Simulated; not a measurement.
## K₂CaC₂O₆ under strain — O-17 NMR of the central transition

Cell: a structure deposited in the COD, relaxed with PBE at fixed cell and then changed (z compressed by 3 %, ions relaxed).

```xyz
11
Lattice="2.6911 1.5537 5.8704 -2.6911 1.5537 5.8704 0.0000 -3.1074 5.8704" Properties=species:S:1:pos:R:3 pbc="T T T"
K     0.0000    0.0000    3.7075
K     0.0000    0.0000   13.9038
Ca    0.0000    0.0000    0.0000
C     0.0000    0.0000   10.3410
C     0.0000    0.0000    7.2703
O     1.1206   -0.6470   10.3320
O     0.0000    1.2939   10.3320
O    -1.1206   -0.6470   10.3320
O    -1.1206    0.6470    7.2793
O     1.1206    0.6470    7.2793
O     0.0000   -1.2939    7.2793
```

Atoms are numbered from 1 in the order listed; like atoms form one site, named after its first atom.

Method: Kohn–Sham DFT, PBE, plane waves and PAW, scalar-relativistic, 420 eV cutoff, Γ-centred 5×5×5 k-points, Fermi–Dirac smearing 0.02 eV.

O-17 has I = 5/2 and Q = -25.58 mb (Pyykkö 2018); at 21.1 T its Larmor frequency is ν₀ = 121.8 MHz. Only the quadrupole interaction is simulated: positions count from each site's isotropic chemical shift, and J coupling is left out, as are shift anisotropy and dipolar coupling, which fast spinning averages.

Question: Simulate the second-order pattern (fast magic-angle spinning, Gaussian broadening 0.3 kHz) of site O (1 C at 1.29 Å, 1 Ca at 2.30 Å, angle 142°; also 3 K at 2.81–2.93 Å).

Answer: The calculation gives C_Q = -7.44 MHz and η = 0.97, so ν_Q = 1.12 MHz and the centre of gravity lies at -29.5 ppm (-3.59 kHz).

offset (kHz), height and a bar:
```
   -8.287          0 
   -7.908          6 ##
   -7.528         16 #####
   -7.149         17 #####
   -6.770         18 #####
   -6.391         19 ######
   -6.011         20 ######
   -5.632         22 #######
   -5.253         24 #######
   -4.873         28 ########
   -4.494         49 ###############
   -4.115         88 ###########################
   -3.735        100 ##############################
   -3.356         65 ####################
   -2.977         51 ###############
   -2.597         43 #############
   -2.218         38 ###########
   -1.839         34 ##########
   -1.459         31 #########
   -1.080         29 #########
   -0.701         27 ########
   -0.321         25 #######
    0.058          9 ###
    0.437          0
```

The relaxation (7 steps) took 26 s of wall time (26 s of CPU time) and 0.53 GiB at its peak, on 1 thread of Intel Xeon 6975P-C (Granite Rapids) (x86_64; 48 cores open to the job, memory cap 3.0 GiB, no GPU), a shared host with a load of 0.3 a core.
